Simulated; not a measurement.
## Relaxing sodium (diamond)

Theory: DFT, PBE, plane waves (420 eV) with PAW, scalar-relativistic.

k-point mesh 8×8×8, Fermi-Dirac smearing 0.1 eV, no spin polarisation. Cell and atoms relax.

Starting structure:

```
CELL_PARAMETERS angstrom
0.00000 3.70619 3.70619
3.70619 0.00000 3.70619
3.70619 3.70619 0.00000
ATOMIC_POSITIONS crystal
Na 0.12500 0.12500 0.12500
Na 0.87500 0.87500 0.87500
```

**Question.** What cell does the relaxation end in?

**Answer.** Fd-3m with a = 7.570 Å; 54.23 Å³ per atom against 50.91 at the start (6.5 %).

**Question.** How much energy does the relaxation gain?

**Answer.** 2.3 meV per atom.

Cost: the PBE relaxation behind this (2 atoms in its input) took 12 s on one thread of Intel Xeon Platinum 8259CL (Skylake/Cascade Lake). The host was shared, and the program was a development build.
